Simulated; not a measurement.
All numbers below come from an electronic-structure code, DFT PBE, scalar-relativistic, plane waves, PAW. All cells share a 420 eV cutoff and Γ-centred k meshes spaced at most about 0.3 Å⁻¹ (about 0.25 or finer for metals, 2π included). No spin polarisation.

Temperature and zero-point effects are left out.

Question: Which of these relaxed structures of As2S is the lowest in energy?
A. Space group I4/mmm (No. 139), tetragonal, a = 3.801 Å, c = 8.789 Å. As is surrounded by 4 As at 2.69 Å and 4 S at 2.91 Å; around S lie 8 As at 2.91 Å.
B. Space group Fd-3m (No. 227), cubic, a = 7.729 Å. As has 6 As at 2.73 Å and 6 S at 3.20 Å; S is surrounded by 12 As at 3.20 Å and 4 S at 3.35 Å (long contacts).
C. Space group P4/mmm (No. 123), tetragonal, a = 3.873 Å, c = 4.220 Å. As has 4 As at 2.74 Å and 4 S at 2.86 Å; S has 8 As at 2.86 Å.
D. Space group Fm-3m (No. 225), cubic, a = 6.306 Å. As is surrounded by 4 S at 2.73 Å and 6 As at 3.15 Å; S is surrounded by 8 As at 2.73 Å.

Answer: C. The next of these, A, lies 38 meV/atom higher. Forms: C P4/mmm; A I4/mmm; D anti-fluorite type, Fm-3m; B Fd-3m. Counting S atoms around As (those within 1.25 times the shortest such distance or 1.15 times the sum of covalent radii; the shortest distance is added where it is long for a bond): C has As 4 from 2.9 Å; A has As 4 from 2.9 Å; D has As 4 from 2.7 Å; B has As 6 from 3.2 Å. All come from invented guesses. Shaken at random and relaxed again, C falls into a cell with space group P2_1 (No. 4), 0.36 eV/atom lower and the lowest form computed, so it is a saddle point or a shallow minimum. Even the lowest of the cells shown lies +0.44 eV/atom against the elements.

The k mesh leaves some 4 meV/atom of noise in the energy of each metallic cell. Cells without such a test can be saddle points. Some candidate types were left out of the draw beforehand, so a known form may be missing.
